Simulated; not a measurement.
input.yaml

```yaml
crystal:
  lattice:
    - [3.3436171193, 0.0, 0.0]
    - [-1.6718085597, 2.8956573659, 0.0]
    - [0.0, 0.0, 11.0469330181]
  atoms:
    - { symbol: Sn, position: [0.0, 1.0, 0.0] }
    - { symbol: Sn, position: [0.0, 1.0, 0.5] }
    - { symbol: Sn, position: [0.3333333333, 0.6666666667, 0.25] }
    - { symbol: Sn, position: [0.6666666667, 0.3333333333, 0.75] }
hamiltonian:
  xc: pbe
  pseudopotentials:
    kind: paw
    paw:
      Sn: "pseudopotentials/Sn.paw"
basis:
  ecutwfc: 420
  fft_grid_basis: typed
kpoints:
  mp_grid: { grid: [12, 12, 4], shift: [0, 0, 0] }
magnetization:
  spin_polarized: false
scf:
  occupations: { method: fermi_dirac, width: 0.1 }
  lower_state_search: "off"
output:
  stress: true
  write_density: true
  write_potential: true
  elf: true
  volumetric_format: npy
```

Output

```
Engine: dft, x86_64-unknown-linux-gnu
Pseudopotentials: kind: paw
Pseudopotential: Sn, paw, valence charge 14, recommended cutoff 420 eV (normal) 
Functional definition: PBE
  parameter kappa = 0.804
  parameter beta = 0.06672455060314922
  exchange = pbe_x(kappa = kappa, mu = beta*pi^2/3)
  correlation = pbe_c(beta = beta)
Crystal: 4 atoms, lattice volume = 106.956 Å³
Basis set: ecut = 420 eV, 2125 PW (Γ)
Bands: 34, of which v1, the nominal top of the filled ones, is band 28 counted from 1 (27 counted from 0)
Symmetry: 24 space group operations
Space group: P63/mmc (ITA 194), of the structure as read, at distance tolerance 4.7e-5 Å
k-points: 57 of 576
Non-local potential: Sn, projectors of the file, l = 0: 2, l = 1: 2, l = 2: 2, l = 3: 2
PAW form: soft (Blöchl's): semilocal exchange-correlation on the pseudo side does not see the compensation charge
PAW one-centre angular grid: Sn, 590 points (default); XC on 64 Gauss nodes
Initial density: superposition of atomic densities (neutral atoms: chi_scale 0, normalization atom), corrected by the library's trained network
Initial wavefunctions: pseudopotential atomic-orbital guess
Functional: x = pbe(κ = 0.804, μ = 0.2195149727645171), c = pbe(β = 0.06672455060314922)
SCF iter   1: F=—  HF=-24096.587896 eV  |F-HF|=—  |Δ(HF+E_count)|=         —  Δρ=1.01e-3  dr2=1.56e-3  ethr=1.77e-3  ⟨swp⟩=7.0  Hψ=8312  notcnv=0
SCF iter   2: F=—  HF=-24096.584993 eV  |F-HF|=—  |Δ(HF+E_count)|=   2.90e-3  Δρ=7.44e-4  dr2=6.82e-4  ethr=2.79e-6  ⟨swp⟩=2.1  Hψ=3954  notcnv=0
SCF iter   3: F=—  HF=-24096.584938 eV  |F-HF|=—  |Δ(HF+E_count)|=   5.49e-5  Δρ=4.30e-4  dr2=3.05e-4  ethr=1.22e-6  ⟨swp⟩=1.0  Hψ=1913  notcnv=0
SCF iter   4: F=—  HF=-24096.584937 eV  |F-HF|=—  |Δ(HF+E_count)|=   1.66e-6  Δρ=1.94e-4  dr2=2.46e-5  ethr=5.45e-7  ⟨swp⟩=2.0  Hψ=3518  notcnv=0
SCF iter   5: F=—  HF=-24096.584922 eV  |F-HF|=—  |Δ(HF+E_count)|=   1.48e-5  Δρ=6.23e-5  dr2=2.71e-6  ethr=4.39e-8  ⟨swp⟩=2.0  Hψ=3360  notcnv=0
SCF iter   6: F=-24096.584920 eV  HF=-24096.584920 eV  |F-HF|=1.81e-8  |Δ(HF+E_count)|=   1.42e-6  Δρ=4.68e-6  dr2=3.30e-8  ethr=1.79e-10  ⟨swp⟩=9.0  Hψ=13903  notcnv=0
SCF 1 converged in 6 iterations: F = -24096.584920 eV  dr2 = 3.30e-8
SCF converged after 6 iterations
Free energy (F): -24096.584920 eV
Harris-Foulkes:  -24096.584920 eV  (|F-HF|=1.81e-8)
Internal energy: -24096.499992 eV  (E = F + TS)
E sigma→0 (E₀):  -24096.542456 eV
Entropy (-TS):   -0.084929 eV (-21.232 meV/atom)
Fermi energy:    11.126979 eV
--- Per-component energies (eV) ---
  E_band       = -309.882463
  E_kinetic    = 744.910582
  E_local      = -3247.976858  (includes V_loc(G=0)·N_el)
  E_nonlocal   = -130.837973
  E_hartree    = 2060.255119
  E_xc         = -1532.460276
  E_vxc        = -386.369125  (∫ρ·V_xc dr)
  E_paw        = -16538.505005  (= ΣΔE_a)
  E_vpaw       = -1410.109145  (= ΣTr[D̂ρ^β])
  E_aug_tail   = -0.000002  (compensation charges beyond the density's cutoff)
  E_ewald      = -5451.885579
  E_smearing   = -0.084929  (= −TS)
  E_closure    = -0.000000  (closes the sum)
  Σ components = -24096.584920   (vs F -24096.584920, Δ=0.00e0)
--- Stress (GPa, compression-positive) ---
        2.403954       0.000000       0.000000
        0.000000       2.403954       0.000000
        0.000000       0.000000       2.145092
  P = ⅓ Tr σ = 2.3177 GPa (23.177 kbar)
--- Band table (eV; the first three rows and the last of 57) ---
  k-point 0: bands = ["-10.4336", "-10.4318", "-10.4230", "-10.4230", "-10.4170", "-10.4170", "-10.4169", "-10.4152", "-10.4114", "-10.4114", "-10.3988", "-10.3988", "-10.3508", "-10.3508", "-10.3246", "-10.3246", "-10.2986", "-10.2986", "-10.2653", "-10.2653", "-0.1016", "1.1782", "1.1880", "4.2179", "6.4070", "11.9983", "12.0001", "17.1448", "17.1448", "17.8980", "17.8980", "18.0219", "18.0219", "18.8519"]
  k-point 1: bands = ["-10.4333", "-10.4320", "-10.4215", "-10.4215", "-10.4167", "-10.4155", "-10.4147", "-10.4147", "-10.4132", "-10.4132", "-10.4017", "-10.4017", "-10.3478", "-10.3478", "-10.3307", "-10.3307", "-10.2909", "-10.2909", "-10.2688", "-10.2688", "-0.0213", "0.6214", "1.8994", "3.6659", "7.1214", "10.1758", "13.9489", "17.2022", "17.2022", "17.6276", "17.6276", "17.8598", "18.3180", "18.3180"]
  k-point 2: bands = ["-10.4327", "-10.4327", "-10.4177", "-10.4177", "-10.4177", "-10.4177", "-10.4161", "-10.4161", "-10.4083", "-10.4083", "-10.4083", "-10.4083", "-10.3403", "-10.3403", "-10.3403", "-10.3403", "-10.2783", "-10.2783", "-10.2783", "-10.2783", "0.2196", "0.2196", "2.7519", "2.7519", "8.5209", "8.5209", "15.9638", "15.9638", "17.3693", "17.3693", "17.3693", "17.3693", "18.6440", "18.6440"]
  k-point 56: bands = ["-10.4512", "-10.4512", "-10.4166", "-10.4166", "-10.3697", "-10.3697", "-10.3646", "-10.3646", "-10.3500", "-10.3500", "-10.3462", "-10.3462", "-10.3227", "-10.3227", "-10.3165", "-10.3165", "-10.2714", "-10.2714", "-10.2652", "-10.2652", "5.6822", "5.6822", "5.6906", "5.6906", "7.9996", "7.9996", "9.1492", "9.1492", "9.9118", "9.9118", "9.9495", "9.9495", "14.1500", "14.1500"]
```

Command:

```sh
dft run input.yaml --threads 1 --pin off --max-ram 3584MiB --backend cpu --events-out ev --progress --plain --runs-dir out
```

On 1 thread of Intel(R) Xeon(R) Platinum 8259CL CPU @ 2.50GHz (Skylake/Cascade Lake) (shared host) this took about 15 s of wall time and 14 s of CPU time.
